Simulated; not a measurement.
## ReO3-type AuI₃

Method: PBE, scalar-relativistic; no spin polarisation; PAW, 420 eV, Γ-centred 6×6×6 mesh, 0.05 eV Gaussian smearing; PAW files: the program's generated set soft_2.

```cif
data_structure
_symmetry_space_group_name_H-M 'P 1'
_symmetry_Int_Tables_number 1
_cell_length_a 5.6930
_cell_length_b 5.6930
_cell_length_c 5.6930
_cell_angle_alpha 90.000
_cell_angle_beta 90.000
_cell_angle_gamma 90.000
_cell_volume 184.51
loop_
_atom_site_label
_atom_site_type_symbol
_atom_site_fract_x
_atom_site_fract_y
_atom_site_fract_z
_atom_site_occupancy
Au1 Au 0.00000 0.00000 0.00000 1
I1 I 0.50000 0.00000 0.00000 1
I2 I 0.00000 0.00000 0.50000 1
I3 I 0.00000 0.50000 0.00000 1
```

The cell came from substitution into a structure type; whether the compound takes it is for experiment to say. The ideal cubic cell shuts out tilts of the octahedra, which such structures often take.

The geometry was relaxed with PBE and stays fixed; the gap of the first row includes a band path, the others are on their meshes. A negative pressure means that the level wants a smaller cell.

```csv
level,k-mesh,gap (eV),P (GPa),rough cost (core-min)
PBE,6×6×6,metal,0.0,–
PBE with spin–orbit coupling,6×6×6,metal,0.2,1.3
PBEsol,6×6×6,metal,-1.7,0.13
r²SCAN,"6×6×6, 500 eV",metal,-0.7,0.4
```

Problem. Give the gap and the pressure for LDA (6×6×6).

Solution. Gap zero (metallic), pressure -2.7 GPa; cost of the order of 8 core-seconds.

**Reading the ladder.**

To first order a pressure P at this geometry moves the equilibrium volume by ΔV/V ≈ P/B0, with B0 = 27 GPa from PBE's equation of state: PBE with spin–orbit coupling 0.15/26.9 = +0.6 %, about 46.4 Å³/atom; r²SCAN −0.66/26.9 = −2.5 %, about 45.0 Å³/atom; PBEsol −1.68/26.9 = −6.3 %, about 43.2 Å³/atom; LDA −2.67/26.9 = −9.9 %, about 41.5 Å³/atom (from 46.13). These are estimates, not relaxations, and those over 6 % overshoot where the cell shrinks, since it stiffens.

The pressures rise from LDA over PBEsol to PBE. The gradient terms favour an uneven density and so weaken the binding; PBEsol's are smaller than PBE's, and LDA has none.

Compounds of this kind are often insulators, so the metal found may come from the functional, which lacks a U or exact exchange, or from the structure.

Pressures are a third of the stress tensor's trace; costs are rough, on shared cores (Arm Neoverse V2).
